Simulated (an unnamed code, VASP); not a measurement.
# C (C strained to the junction's net) in two plane-wave programs

Aim: how closely do two programs agree when they are given the same cell, functional and k mesh? Of the first pair: The structure shown is the start of the unnamed-code relaxation below; VASP solves that cell, so the two are compared at the walk's first step.

Main program and level: unnamed code; plane waves, with VASP 6.6.1 beside it; PBE with D3(BJ).

**1. Starting point**

The structure is trigonal, space group R-3m (No. 166). The conventional cell has a = 2.460 Å, b = 2.460 Å, c = 6.294 Å, α = 90.00°, β = 90.00°, γ = 120.00°. Nearest to C lie 4 C at 1.51 to 1.57 Å.

**2. The unnamed code: relaxation, PBE with D3(BJ)**

The unnamed code runs on its default PAW (the set named soft_2) files.

The two programs are compared at the cell with which this relaxation starts, whose forces are those of its first step.

The input, input.yaml:

```yaml
crystal:
  lattice:
    - [2.46, 0.0, 0.0]
    - [-1.23, 2.1304224933, 0.0]
    - [0.0, 0.0, 6.2937950141]
  atoms:
    - { symbol: C, position: [0.0, 0.0, 0.0] }
    - { symbol: C, position: [0.0, 0.0, 0.25] }
    - { symbol: C, position: [0.3333333333, 0.6666666667, 0.3333333333] }
    - { symbol: C, position: [0.3333333333, 0.6666666667, 0.5833333333] }
    - { symbol: C, position: [0.6666666667, 0.3333333333, 0.6666666667] }
    - { symbol: C, position: [0.6666666667, 0.3333333333, 0.9166666667] }
kpoints:
  mp_grid: { grid: [18, 18, 5] }
scf:
  occupations: { method: fermi_dirac, width: 0.1 }
  max_iter: 150
hamiltonian:
  xc: pbe
  dispersion: d3bj
relax:
  f_tol: 0.01
  max_steps: 40
  cell: { fix: [a, b, angles] }
```

Started as:

```bash
$ dft run input.yaml --threads 4 --pin off --max-ram 12288MiB --backend cpu --events-out ev --progress --plain --runs-dir out
```

Numbers of over 12 decimals in the logs are rounded to 6 here.

The log of the run:

```text
Engine: dft, x86_64-unknown-linux-gnu
Pseudopotentials: kind: paw
Pseudopotential: C, paw, valence charge 4, recommended cutoff 420 eV (normal), C.paw
Functional definition: PBE
  parameter kappa = 0.804
  parameter beta = 0.066725
  exchange = pbe_x(kappa = kappa, mu = beta*pi^2/3)
  correlation = pbe_c(beta = beta)
Crystal: 6 atoms, lattice volume = 32.985 Å³
Basis set: ecut = 420 eV, 639 PW (Γ), exchange–correlation on 36×36×90 points (8 copies of the dense FFT grid, shifted against one another)
Bands: 18, of which v1, the nominal top of the filled ones, is band 12 counted from 1 (11 counted from 0)
Symmetry: 36 space group operations
Space group: R-3m (ITA 166), of the structure as read, at distance tolerance 3.2e-5 Å
k-points: 165 of 1620
Non-local potential: C, projectors of the file, l = 0: 2, l = 1: 2, l = 2: 1
PAW form: soft (Blöchl's): semilocal exchange-correlation on the pseudo side does not see the compensation charge
PAW one-centre angular grid: C, 110 points (default); XC on 64 Gauss nodes
Initial density: superposition of atomic densities (neutral atoms: chi_scale 0, normalization atom), corrected by the library's trained network
Initial wavefunctions: pseudopotential atomic-orbital guess
Functional: x = pbe(κ = 0.804, μ = 0.219515), c = pbe(β = 0.066725)
SCF iter   1: F=—  HF=-1505.816259 eV  |F-HF|=—  |Δ(HF+E_count)|=         —  Δρ=2.08e-3  dr2=3.08e-4  ethr=1.77e-3  ⟨swp⟩=5.4  Hψ=15015  notcnv=0
preconditioner: auto → none  [insulator: Δε(μ)=4.108 eV  Ē_g=17.418 eV  σ=0.100 eV  W_gap=1.00  n_scr=4 (ndim 8)  ℏωp=31.7 eV  f_vac=0.000  D(μ)=0.00/eV (n_scr^D=0)  ε∞_Penn≈4.3]
SCF iter   2: F=—  HF=-1505.816551 eV  |F-HF|=—  |Δ(HF+E_count)|=   2.92e-4  Δρ=1.03e-3  dr2=7.03e-5  ethr=1.28e-6  ⟨swp⟩=2.4  Hψ=6242  notcnv=0
SCF iter   3: F=—  HF=-1505.816808 eV  |F-HF|=—  |Δ(HF+E_count)|=   2.57e-4  Δρ=6.34e-5  dr2=2.67e-7  ethr=2.93e-7  ⟨swp⟩=2.2  Hψ=4487  notcnv=0
iter 4 did not close the SCF: its close was put off for the readings that it lacked (scf_convergence_deferred on its scf_iter line)
SCF iter   4: F=-1505.816809 eV  HF=-1505.816809 eV  |F-HF|=1.00e-8  |Δ(HF+E_count)|=   7.43e-7  Δρ=5.82e-6  dr2=1.66e-9  ethr=1.11e-9  ⟨swp⟩=2.0  Hψ=4663  notcnv=0
iter 5 did not close the SCF: its close was put off for the readings that it lacked (scf_convergence_deferred on its scf_iter line)
SCF iter   5: F=-1505.816809 eV  HF=-1505.816809 eV  |F-HF|=9.98e-11  |Δ(HF+E_count)|=   1.03e-8  Δρ=5.95e-7  dr2=2.15e-11  ethr=6.90e-12  ⟨swp⟩=2.0  Hψ=4693  notcnv=0
SCF iter   6: F=-1505.816809 eV  HF=-1505.816809 eV  |F-HF|=6.82e-13  |Δ(HF+E_count)|=  1.07e-10  Δρ=3.10e-8  dr2=7.87e-14  ethr=1.00e-12  ⟨swp⟩=1.0  Hψ=7757  notcnv=0
SCF 1 converged in 6 iterations: F = -1505.816809 eV  dr2 = 7.87e-14
  greatest PAW one-centre occupation: 0.650 electrons in one spin orbital (limit 2), on the C atom at site 5 (counted from 0), in its partial waves of l = 0
relax step   1: F+E_penalty+E_count = -1505.81680862 eV  Δ(F+E_penalty+E_count) = +0.000e0 eV  max|allowed force component| = 1.216e-1 eV/Å  Δτ_max = 0.0000 Å  P = +11.658 GPa  Ω = 32.985 Å³  fix = [a, b, alpha, beta, gamma]  reactions: a +28.940, b +28.940 GPa  (6 SCF iters, dr2 threshold 1.00e-7 eV, accepted)
[...]
relax step   5: F+E_penalty+E_count = -1505.86325981 eV  Δ(F+E_penalty+E_count) = +3.378e-3 eV  max|allowed force component| = 3.801e-3 eV/Å  Δτ_max = 0.0000 Å  P = +20.237 GPa  Ω = 32.368 Å³  fix = [a, b, alpha, beta, gamma]  reactions: a +30.502, b +30.502 GPa  stress off target by 2.92e-1 GPa on what of the cell is left free  SCF on the basis re-selected at this cell (its energy is not comparable with the rows above)  (8 SCF iters)
[...]
relax step   6: F+E_penalty+E_count = -1505.86331710 eV  Δ(F+E_penalty+E_count) = -5.729e-5 eV  max|allowed force component| = 2.728e-5 eV/Å  Δτ_max = 0.0000 Å  P = +20.351 GPa  Ω = 32.361 Å³  energy of the carried Pulay correction = +5.021e-5 eV  fix = [a, b, alpha, beta, gamma]  reactions: a +30.520, b +30.520 GPa  (7 SCF iters, dr2 threshold 2.14e-7 eV, accepted)
[...]
relax step   7: F+E_penalty+E_count = -1505.86322698 eV  Δ(F+E_penalty+E_count) = +9.012e-5 eV  max|allowed force component| = 2.247e-5 eV/Å  Δτ_max = 0.0000 Å  P = +20.349 GPa  Ω = 32.361 Å³  fix = [a, b, alpha, beta, gamma]  reactions: a +30.519, b +30.519 GPa  stress off target by 8.81e-3 GPa on what of the cell is left free  SCF on the basis re-selected at this cell (its energy is not comparable with the rows above)  (7 SCF iters)
basis re-selected at this cell: Δ(F+E_penalty+E_count) = +9.012e-5 eV, ΔP = -0.002 GPa vs the last step (what re-selecting the basis moved, of the pressure what is left beyond the Pulay correction that the steps carried, after the strain that the cell walked since its last selection, with what the two solves' SCF thresholds leave and, on support functions, any second-order correction that the steps lacked; it is no m [...]
SCF converged after 7 iterations
Free energy (F): -1505.863227 eV
Harris-Foulkes:  -1505.863227 eV  (|F-HF|=0.00e0)
Internal energy: -1505.863227 eV  (E = F + TS)
E sigma→0 (E₀):  -1505.863227 eV
Fermi energy:    16.339783 eV
--- Per-component energies (eV) ---
  E_band       = 118.789004
  E_kinetic    = 564.305057
  E_local      = -356.434440  (includes V_loc(G=0)·N_el)
  E_nonlocal   = 161.919809
  E_hartree    = 78.306469
  E_xc         = -295.039699
  E_vxc        = -366.475679  (∫ρ·V_xc dr)
  E_paw        = -596.275424  (= ΣΔE_a)
  E_vpaw       = -41.138727  (= ΣTr[D̂ρ^β])
  E_aug_tail   = 0.000048  (compensation charges beyond the density's cutoff)
  E_ewald      = -1061.437917
  E_disp       = -1.207129  (pairwise vdW)
  E_smearing   = -0.000000  (= −TS)
  E_closure    = -0.000000  (closes the sum)
  Σ components = -1505.863227   (vs F -1505.863227, Δ=0.00e0)
--- Forces (eV/Å), atoms counted from 1 ---
  atom   1  C     -0.00000000     0.00000000    -0.00002247
  atom   2  C     -0.00000000    -0.00000000     0.00002247
  atom   3  C     -0.00000000     0.00000000    -0.00002247
  atom   4  C      0.00000000    -0.00000000     0.00002247
  atom   5  C      0.00000000     0.00000000    -0.00002247
  atom   6  C     -0.00000000    -0.00000000     0.00002247
  max |Σ_I F_I| component: 6.17e-17 eV/Å
--- Stress (GPa, compression-positive) ---
       30.519079       0.000000      -0.000000
        0.000000      30.519079      -0.000000
       -0.000000      -0.000000       0.008806
  P = ⅓ Tr σ = 20.3490 GPa (203.490 kbar)
--- Relaxed structure (5 steps of the walk, 5 accepted, 2 SCFs on fresh bases) ---
  F+E_penalty+E_count = -1505.86322698 eV   max|allowed force component| = 2.247e-5 eV/Å   (the final SCF, on the basis selected at the relaxed cell)
  cell:  # Å, volume = 32.3606 Å³
    - [2.460000, 0, 0]
    - [-1.230000, 2.130422, 0]
    - [0, 0, 6.174692]
  atoms:
    - { symbol: C, position: [0, 0, 0.000266226] }
    - { symbol: C, position: [0, 0, 0.249734] }
    - { symbol: C, position: [0.333333, 0.666667, 0.333600] }
    - { symbol: C, position: [0.333333, 0.666667, 0.583067] }
    - { symbol: C, position: [0.666667, 0.333333, 0.666933] }
    - { symbol: C, position: [0.666667, 0.333333, 0.916400] }
```

It took 6.1 s on 4 threads of Intel Xeon Platinum 8488C (Sapphire Rapids), shared host; peak memory 0.46 GiB.

**3. VASP: single point, PBE with D3(BJ), start cell, pair 1**

The same cell, functional, mesh and smearing now go to VASP, with its own data sets.

Lines of VASP's logs that name or quote its potential files are left out.

The input, INCAR:

```
SYSTEM = C
PREC = Accurate
ENCUT = 520
EDIFF = 1E-06
NELM = 120
ISMEAR = -1
SIGMA = 0.1
LREAL = .FALSE.
ALGO = Normal
GGA = PE
IVDW = 12
NBANDS = 18
LORBIT = 11
LWAVE = .FALSE.
LCHARG = .FALSE.
ISIF = 2
LASPH = .TRUE.
GGA_COMPAT = .FALSE.
EFERMI = MIDGAP
KPAR = 2
```

The input, POSCAR:

```
C
1.0
    2.4600000000      0.0000000000      0.0000000000
   -1.2300000000      2.1304220000      0.0000000000
    0.0000000000      0.0000000000      6.2937950000
C
6
Direct
    0.0000000782      0.0000001565      0.0000000000
    0.0000000782      0.0000001565      0.2499999867
    0.3333334116      0.6666668231      0.3333333333
    0.3333334116      0.6666668231      0.5833333201
    0.6666667449      0.3333334898      0.6666666667
    0.6666667449      0.3333334898      0.9166666534
```

The input, KPOINTS:

```
Automatic mesh
0
Gamma
18 18 5
0 0 0
```

Potentials, in the order of the species: C (PBE family, release 64).

Started as:

```bash
$ mpirun -np 2 vasp_std
```

The log of the run:

```text
[banner, memory and clock lines left out]
running    2 mpi-ranks, on    1 nodes
 distrk:  each k-point on    1 cores,    2 groups
 distr:  one band on    1 cores,    1 groups

 POSCAR found type information on POSCAR C
 POSCAR found :  1 types and       6 ions
 LDA part: xc-table for (Slater+PW92), standard interpolation
 POSCAR, INCAR and KPOINTS ok, starting setup
 FFT: planning ... GRIDC
 FFT: planning ... GRID_SOFT
 FFT: planning ... GRID
 WAVECAR not read
 entering main loop
       N       E                     dE             d eps       ncg     rms          rms(c)
DAV:   1     0.541203589593E+02    0.54120E+02   -0.13626E+04  5940   0.132E+03
DAV:   2    -0.532983595020E+02   -0.10742E+03   -0.10318E+03  7582   0.233E+02
DAV:   3    -0.564445607841E+02   -0.31462E+01   -0.31349E+01  8336   0.395E+01
DAV:   4    -0.564631048450E+02   -0.18544E-01   -0.18525E-01  8428   0.318E+00
DAV:   5    -0.564633077148E+02   -0.20287E-03   -0.20281E-03  8178   0.297E-01    0.101E+01
DAV:   6    -0.548650088499E+02    0.15983E+01   -0.10921E+00  6658   0.692E+00    0.601E+00
DAV:   7    -0.543306976405E+02    0.53431E+00   -0.13009E+00  7044   0.775E+00    0.135E+00
DAV:   8    -0.543342136225E+02   -0.35160E-02   -0.26578E-02  8028   0.115E+00    0.680E-02
DAV:   9    -0.543343100307E+02   -0.96408E-04   -0.30912E-04  8096   0.136E-01    0.313E-02
DAV:  10    -0.543343681478E+02   -0.58117E-04   -0.47488E-05  7570   0.617E-02    0.807E-03
DAV:  11    -0.543343685623E+02   -0.41445E-06   -0.97328E-07  7122   0.880E-03
   1 F= -.55518544E+02 E0= -.55518544E+02  d E =-.991495E-10
```

(Continued in part 2 of 2.)

[Lines on the potential files, build, host, timing and source positions are cut from VASP's logs without a mark.]

[Logs are printed without paths, hosts, clocks, repeated set-up lines and the standing remarks that a program may print on its own settings, such as how far it seeks lower states.]

[Hosts, paths, dates, database ids (printed as entryN), source tags and the programs' standing remarks are cut or masked in the printed files.]

[VASP runs that did not converge can be left out without a line of their own.]
